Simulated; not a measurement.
# ZrW₂: reading a single point

```
W Zr
1.0
     0.00000    3.71493    3.71493
     3.71493    0.00000    3.71493
     3.71493    3.71493    0.00000
W Zr
4 2
Direct
  0.62500 0.62500 0.62500
  0.12500 0.62500 0.62500
  0.62500 0.62500 0.12500
  0.62500 0.12500 0.62500
  0.00000 0.00000 0.00000
  0.25000 0.25000 0.25000
```

The numbers come from plane-wave PAW DFT: PBE, spin-orbit coupling, 420 eV, 8×8×8 Γ-centred k points, fermi-dirac occupations (width 0.1 eV). Nothing was relaxed.

The state carries no moments; the state need not be the lowest.

- Formation energy: -0.03 eV an atom against the elements' usual phases (free molecules for gases, crystals otherwise, with no correction for O₂ or N₂), too near zero to call. Relaxing would lower it.
- Forces: The forces vanish by the symmetry of the sites.
- Electronic structure: It is a metal, with about 2.7 states/eV a cell as the mean within 0.25 eV of the Fermi level, mostly W d (53 %) and Zr d (31 %).
- Charges: Bader charges in e: Zr +1.37, W -0.69. In the mean Zr gives up most and W takes most.
- Stress: The pressure is 22.6 GPa (compression positive), so with the atoms held at these fractions the cell would first expand.

Origin: a known structure type with other elements, at an estimated volume, so it need not be a known compound. Caveats: atoms or cell far from equilibrium; the SCF threshold is loose for a stress.

The run behind this (6 atoms in its input) needed 4.5 min on 2 threads (processor not recorded). The program was a development build.
